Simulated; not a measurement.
ZnGeAs2 as one 8-atom ordering (Pmn2_1) on the zincblende lattice at its r2SCAN geometry, run in a PAW code at 2 levels of theory. Spin-unpolarised throughout. Whether this structure exists isn't addressed.

The r2SCAN input:
```yaml
crystal:
  lattice:
    - [4.0273601731, 0.0, 0.0]
    - [0.0, 8.0059719585, 0.0]
    - [0.0, 0.0, 5.6489706979]
  atoms:
    - { symbol: Zn, position: [0.0, 0.6181179105, -0.0195958893] }
    - { symbol: As, position: [0.5, 0.6225302207, 0.7463556095] }
    - { symbol: Zn, position: [0.5, 0.3818820895, 0.4804041107] }
    - { symbol: As, position: [0.0, 0.3774697793, 0.2463556095] }
    - { symbol: Ge, position: [0.0, 0.1265415147, 0.0189599811] }
    - { symbol: As, position: [0.5, 0.1322590567, 0.7542802986] }
    - { symbol: Ge, position: [0.5, 0.8734584853, 0.5189599811] }
    - { symbol: As, position: [0.0, 0.8677409433, 0.2542802986] }
kpoints:
  mp_grid: { grid: [6, 4, 4] }
  band_path:
    path:
      - [0.0, 0.0, 0.0]
      - [0.5, 0.0, 0.0]
      - [0.5, 0.5, 0.0]
      - [0.0, 0.5, 0.0]
      - [0.0, 0.0, 0.5]
      - [0.5, 0.0, 0.5]
      - [0.5, 0.5, 0.5]
      - [0.0, 0.5, 0.5]
      - [0.0, 0.0, 0.45]
      - [0.0, 0.2, 0.0]
    npoints: 1
hamiltonian:
  xc: r2scan
scf:
  occupations: { method: fermi_dirac, width: 0.02 }
  n_extra_bands: 6
output:
  forces: true
  stress: true
  eigenvalues: true
```

Main results, then, where recorded, the levels near the gap in eV from the Fermi energy (columns number the bands from 0), one row a point of the path (Γ, X, S, Y, Z, U, R, T, Γ–Z (0.90), Y–Γ (0.60)):
```
Crystal: 8 atoms, lattice volume = 182.139 Å³
Symmetry: 4 space group operations
Space group: Pmn21 (ITA 31)
```
```
Basis set: ecut = 500 eV, 4623 PW (Γ)
k-points: 36 of 96 (time reversal used)
SCF 1 converged in 7 iterations: F = -34716.867001 eV  dr2 = 8.19e-8
Free energy (F): -34716.867001 eV
Internal energy: -34716.865213 eV  (E = F + TS)
E sigma→0 (E₀):  -34716.866107 eV
Entropy (-TS):   -0.001789 eV (-0.224 meV/atom)
Fermi energy:    8.389087 eV
--- Forces (eV/Å), atoms counted from 1 ---
  atom   1  Zn      0.00000      0.00068      0.00085
  atom   2  As      0.00000      0.00019      0.00058
  atom   3  Zn      0.00000    -0.00068      0.00085
  atom   4  As      0.00000    -0.00019      0.00058
  atom   5  Ge      0.00000    -0.00039    -0.00025
  atom   6  As      0.00000    -0.00065    -0.00114
  atom   7  Ge      0.00000      0.00039    -0.00025
  atom   8  As      0.00000      0.00065    -0.00114
--- Stress (GPa, compression-positive) ---
       -0.007909       0.000000       0.000000
        0.000000       0.002741       0.000000
        0.000000       0.000000      -0.001406
  P = ⅓ Tr σ = -0.0022 GPa (-0.022 kbar)
```
```tsv
band_52	band_53	band_54	band_55	band_56	band_57	band_58
-1.291	-0.653	-0.417	-0.248	0.015	0.355	1.093
-3.020	-3.020	-1.574	-1.574	0.768	0.768	1.116
-3.097	-3.097	-2.403	-2.403	1.497	1.497	1.868
-2.153	-1.459	-1.069	0.058	0.366	0.403	2.258
-1.418	-1.418	-0.982	-0.982	-0.016	-0.016	1.801
-1.828	-1.828	-1.302	-1.302	0.392	0.392	3.455
-2.851	-2.851	-1.785	-1.785	1.601	1.601	3.375
-2.058	-2.058	-1.056	-1.056	0.752	0.752	2.793
-1.546	-1.399	-1.040	-0.915	-0.026	0.098	1.636
-1.659	-1.206	-0.650	0.029	0.204	0.367	1.704
```

With r2SCAN the bands overlap by 0.08 eV (counted from 1, band 56 peaks at Y and band 57 bottoms out at Γ–Z (0.90 of the way from Γ)): no gap.

HSE06. Against the first input these blocks differ (the band path and keys that only write files left aside):
```yaml
kpoints:
  mp_grid: { grid: [4, 2, 4] }
hamiltonian:
  xc: hse06
```

```
Basis set: ecut = 420 eV, 3565 PW (Γ)
k-points: 18 of 32 (time reversal used)
SCF 1 converged in 9 iterations: F = -34653.298445 eV  dr2 = 2.88e-10
Exchange kernel: α = 0.2500, screened, ω = 0.2079 Å⁻¹, Wigner–Seitz truncation, v(0) = 1038.9170 eV·Å³, q-mesh 4×2×4
SCF 2 stopped early in 7 iterations: F = -34659.745934 eV  dr2 = 9.67e-6
hybrid outer 1: dexx = +6.361e-2 eV, tail = 4.39e-4 eV
SCF 3 converged in 10 iterations: F = -34659.746689 eV  dr2 = 1.61e-9
hybrid outer 2: dexx = +2.195e-5 eV, tail = 2.99e-7 eV, Δε = 6.25e-3 eV, ΔF = 1.29e-2 eV/Å
SCF 4 converged in 5 iterations: F = -34659.746690 eV  dr2 = 2.83e-10
hybrid outer 3: dexx = +1.514e-8 eV, tail = 1.07e-9 eV, Δε = 1.70e-4 eV, ΔF = 2.92e-4 eV/Å
Free energy (F): -34659.746690 eV
Internal energy: -34659.744758 eV  (E = F + TS)
E sigma→0 (E₀):  -34659.745724 eV
Entropy (-TS):   -0.001931 eV (-0.241 meV/atom)
Fermi energy:    8.319866 eV
--- Forces (eV/Å), atoms counted from 1 ---
  atom   1  Zn      0.00000    -0.02194    -0.06545
  atom   2  As      0.00000      0.18811    -0.07468
  atom   3  Zn      0.00000      0.02194    -0.06545
  atom   4  As      0.00000    -0.18811    -0.07468
  atom   5  Ge      0.00000      0.01322      0.03587
  atom   6  As      0.00000    -0.16551      0.10429
  atom   7  Ge      0.00000    -0.01322      0.03587
  atom   8  As      0.00000      0.16551      0.10429
--- Stress (GPa, compression-positive) ---
        0.928666       0.000000       0.000000
        0.000000       1.135700       0.000000
        0.000000       0.000000       0.254132
  P = ⅓ Tr σ = 0.7728 GPa (7.728 kbar)
```
```tsv
band_52	band_53	band_54	band_55	band_56	band_57	band_58
-1.427	-0.764	-0.466	-0.054	0.008	0.608	1.359
-3.250	-3.250	-1.727	-1.727	1.042	1.042	1.355
-3.337	-3.337	-2.583	-2.583	1.831	1.831	2.152
-2.259	-1.587	-1.188	-0.014	0.628	0.702	2.665
-1.559	-1.559	-1.109	-1.109	0.252	0.252	2.129
-1.985	-1.985	-1.419	-1.419	0.700	0.700	3.843
-3.024	-3.024	-1.932	-1.932	1.947	1.947	3.700
-2.195	-2.195	-1.186	-1.186	1.031	1.031	3.178
-1.683	-1.543	-1.169	-1.037	0.242	0.363	1.953
-1.746	-1.335	-0.729	-0.041	0.459	0.626	1.996
```

With HSE06 the valence top lies at Y and the conduction bottom at Γ, 0.02 eV higher; the smallest vertical gap, at Γ, is 0.06 eV. (With 0.02 eV of smearing so small a gap leaves both edges partly filled, and it could close between the points sampled.) The mean pressure at these positions is +0.8 GPa, compression counted positive. The stress of a hybrid is loosely converged here.

The hybrids run on coarser meshes, which limits their stresses and small splittings of levels.

Totals of different functionals can't be compared.

The runs are scalar-relativistic, without spin-orbit coupling.

The meshes of the hybrids are coarse, so their gaps aren't converged to the digits shown.

Cost: 5 timed runs behind this (inputs of 8 atoms) needed 34 s to 2.1 min of wall time each (median 99 s), on 2 threads of AMD EPYC 7R13 (Zen 3), plus one NVIDIA H100 GPU for one of the runs. For example: r2SCAN single point, 34 s on 2 threads; HSE06 single point, 99 s on one NVIDIA H100 GPU, with 2 threads; r2SCAN relaxation, 2.1 min on 2 threads. Launch command of the longest: `dft run input.yaml --threads 2 --pin off --max-ram 20275MiB --backend cpu --events-out ev --progress --plain --runs-dir out`. This isn't a like-for-like benchmark. The hosts were shared, so the times are rough. The program was a development build.
